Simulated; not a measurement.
An input:

```yaml
crystal:
  lattice:
    - [14.0, 0.0, 0.0]
    - [0.0, 14.4, 0.0]
    - [0.0, 0.0, 14.8]
  atoms:
    - { symbol: Mo, position: [0.5, 0.5, 0.5], spin: 6.0 }
  symmetry: { detect: false, time_reversal: true }
hamiltonian:
  xc: revpbe
  pseudopotentials:
    kind: paw
    paw:
      Mo: "pseudopotentials/Mo.paw"
basis:
  ecutwfc: 420
  fft_grid_basis: typed
kpoints:
  mp_grid: { grid: [1, 1, 1], shift: [0, 0, 0] }
magnetization:
  spin_polarized: true
scf:
  occupations: { method: fermi_dirac, width: 0.01 }
```

Terminal output

```
Engine: dft, aarch64-unknown-linux-gnu
Pseudopotentials: kind: paw
Pseudopotential: Mo, paw, valence charge 14, recommended cutoff 420 eV (normal) 
Functional definition: revPBE
  parameter kappa = 1.245
  parameter beta = 0.06672455060314922
  exchange = pbe_x(kappa = kappa, mu = beta*pi^2/3)
  correlation = pbe_c(beta = beta)
Crystal: 1 atoms, lattice volume = 2983.680 Å³
Basis set: ecut = 420 eV, 58327 PW (Γ)
Bands: 14, of which v1, the nominal top of the filled ones, is band 7 counted from 1 (6 counted from 0)
Symmetry: 1 space group operations
k-points: 1
Non-local potential: Mo, projectors of the file, l = 0: 3, l = 1: 2, l = 2: 2, l = 3: 1
PAW form: soft (Blöchl's): semilocal exchange-correlation on the pseudo side does not see the compensation charge
PAW frozen core: Mo, regenerated for the run's functional, and the local potential with it (the file was generated under x = pbe(κ = 0.804, μ = 0.2195149727645171), c = pbe(β = 0.06672455060314922))
PAW one-centre angular grid: Mo, 590 points (default); XC on 64 Gauss nodes
Initial density: superposition of atomic densities (neutral atoms: chi_scale 0, normalization atom)
Starting moments: Σ|m| = 6 μB on 1 of 1 site
Initial wavefunctions: pseudopotential atomic-orbital guess
Functional: x = revpbe(κ = 1.245, μ = 0.2195149727645171), c = pbe(β = 0.06672455060314922)
iter 1 solved again at ethr=5.88e-4 eV; its pass at ethr=3.10e-3 eV (dr2=8.23e-2 eV) is discarded
SCF iter   1: F=—  HF=-4955.270072 eV  |F-HF|=—  |Δ(HF+E_count)|=         —  Δρ=9.20e-4 (↑9.20e-4 ↓4.65e-4)  dr2=8.88e-2  dr2_m=7.53e-3  M=6.000 μB ∫|m|=6.006 μB  β_m=0.30  ethr=5.88e-4  ⟨swp⟩=1.0  Hψ=227  notcnv=0
Mixer restart at iter 1: flushing history
eigensolver tolerance schedule calibrated: the retry pair's looser diagonalisation under-reported the residual by θ = 0.07 (0.10/decade); ethr = c·dr2/N_el runs at the constant in force after the calibration composes with the one it found (an armed cap, an earlier calibration), c = 9.9e-2
spin=Collinear: Resta preconditioning applied to the charge; magnetization (m = ρ↑ − ρ↓) channel mixes plain (no charge-response kernel on spin).
SCF iter   2: F=—  HF=-4955.269709 eV  |F-HF|=—  |Δ(HF+E_count)|=   3.63e-4  Δρ=5.05e-4 (↑5.05e-4 ↓2.69e-4)  dr2=1.47e-2  dr2_m=3.51e-3  M=6.000 μB ∫|m|=6.006 μB  β_m=0.40  ethr=5.88e-4  ⟨swp⟩=3.5  Hψ=62  notcnv=0
SCF iter   3: F=—  HF=-4955.273533 eV  |F-HF|=—  |Δ(HF+E_count)|=   3.82e-3  Δρ=2.84e-4 (↑2.84e-4 ↓1.29e-4)  dr2=1.17e-3  dr2_m=1.11e-3  M=6.000 μB ∫|m|=6.006 μB  β_m=0.61  ethr=1.04e-4  ⟨swp⟩=3.0  Hψ=70  notcnv=0
SCF iter   4: F=—  HF=-4955.273465 eV  |F-HF|=—  |Δ(HF+E_count)|=   6.78e-5  Δρ=3.06e-5 (↑2.83e-5 ↓3.06e-5)  dr2=4.18e-6  dr2_m=2.21e-5  M=6.000 μB ∫|m|=6.006 μB  β_m=0.73  ethr=8.27e-6  ⟨swp⟩=4.5  Hψ=80  notcnv=0
SCF iter   5: F=—  HF=-4955.273538 eV  |F-HF|=—  |Δ(HF+E_count)|=   7.27e-5  Δρ=4.00e-6 (↑4.00e-6 ↓9.05e-7)  dr2=1.31e-6  dr2_m=9.92e-8  M=6.000 μB ∫|m|=6.006 μB  β_m=0.81  ethr=2.96e-8  ⟨swp⟩=3.5  Hψ=68  notcnv=0  defer=4
SCF iter   6: F=—  HF=-4955.273539 eV  |F-HF|=—  |Δ(HF+E_count)|=   1.08e-6  Δρ=3.13e-7 (↑3.13e-7 ↓1.77e-7)  dr2=1.30e-8  dr2_m=5.65e-10  M=6.000 μB ∫|m|=6.006 μB  β_m=0.66  ethr=9.27e-9  ⟨swp⟩=2.5  Hψ=41  notcnv=0  defer=4
iter 7 met the thresholds in force, and the SCF goes on: an eigenvalue changes by 5.11 meV, over its tolerance of 0.05 meV (output.eigenvalues, Limitations)
SCF iter   7: F=-4955.273539 eV  HF=-4955.273539 eV  |F-HF|=8.84e-8  |Δ(HF+E_count)|=   4.60e-9  Δρ=8.30e-8 (↑8.30e-8 ↓6.69e-8)  dr2=2.10e-10  dr2_m=1.06e-10  M=6.000 μB ∫|m|=6.006 μB  β_m=0.73  ethr=9.19e-11  ⟨swp⟩=1.0  Hψ=76  notcnv=0
iter 8 met the thresholds in force, and the SCF goes on: an eigenvalue changes by 2.02 meV, over its tolerance of 0.50 meV (output.eigenvalues, Limitations)
SCF iter   8: F=-4955.273539 eV  HF=-4955.273539 eV  |F-HF|=1.74e-10  |Δ(HF+E_count)|=   8.87e-8  Δρ=1.51e-8 (↑1.23e-8 ↓1.51e-8)  dr2=1.60e-12  dr2_m=4.25e-12  M=6.000 μB ∫|m|=6.006 μB  β_m=1.00  ethr=1.49e-12  ⟨swp⟩=1.0  Hψ=79  notcnv=0
Mixer restart at iter 8: flushing history
SCF iter   9: F=-4955.273539 eV  HF=-4955.273539 eV  |F-HF|=3.64e-12  |Δ(HF+E_count)|=  1.85e-10  Δρ=1.91e-9 (↑1.91e-9 ↓1.61e-9)  dr2=4.72e-13  dr2_m=4.72e-14  M=6.000 μB ∫|m|=6.006 μB  ethr=1.00e-12  ⟨swp⟩=1.0  Hψ=68  notcnv=0
SCF 1 converged in 9 iterations: F = -4955.273539 eV  dr2 = 4.72e-13
iteration 9: the least curvature of the free energy that was read at this close is 0.758 (0.920 in the run's own bands): not negative
SCF converged after 9 iterations
an eigenvalue changed by more than its tolerance at an iteration that met the thresholds in force, so the SCF went on 2 times, its first undamped step at iteration 8: the last check found none over its tolerance
Magnetization: 6.0000 μB (10.0000 up, 4.0000 down)
Absolute magnetization: 6.0059 μB (∫|ρ↑−ρ↓|, with the PAW one-centre terms)
Spin contamination: 0.0007 ħ² per cell (⟨S²⟩ above its minimum at these occupations)
Per-site moments (μB) at R_I (Å): [(5.999861643957865, 5.775)]
Free energy (F): -4955.273539 eV
Harris-Foulkes:  -4955.273539 eV  (|F-HF|=3.64e-12)
Internal energy: -4955.273539 eV  (E = F + TS)
E sigma→0 (E₀):  -4955.273539 eV
Fermi energy:    -3.006466 eV
--- Per-component energies (eV) ---
  E_band       = -377.127436
  E_kinetic    = 441.351462
  E_local      = -3161.739553  (includes V_loc(G=0)·N_el)
  E_nonlocal   = 150.724612
  E_hartree    = 1282.053017
  E_xc         = -180.182550
  E_vxc        = -223.719204  (∫ρ·V_xc dr)
  E_paw        = -3209.513291  (= ΣΔE_a)
  E_vpaw       = -147.850802  (= ΣTr[D̂ρ^β])
  E_aug_tail   = 0.000048  (compensation charges beyond the density's cutoff)
  E_ewald      = -277.901696
  E_core_change = -0.065588  (= ΣΔE_core)
  E_smearing   = -0.000000  (= −TS)
  E_closure    = 0.000000  (closes the sum)
  Σ components = -4955.273539   (vs F -4955.273539, Δ=0.00e0)
--- Band table (eV) ---
  k-point 0 ↑: bands = ["-64.5678", "-38.8697", "-38.8697", "-38.8697", "-4.4136", "-4.3911", "-4.3911", "-4.3911", "-4.3911", "-4.3911", "-1.1084", "-1.1068", "-1.1048", "-0.1808"]
  k-point 0 ↓: bands = ["-61.9246", "-35.8856", "-35.8856", "-35.8856", "-1.6381", "-0.9957", "-0.9956", "-0.9955", "-0.9954", "-0.9954", "0.2132", "0.7084", "0.7384", "0.7705"]
```

Timing: the run behind this took 34 s of wall time on 2 threads (processor not recorded). The program was a development build.
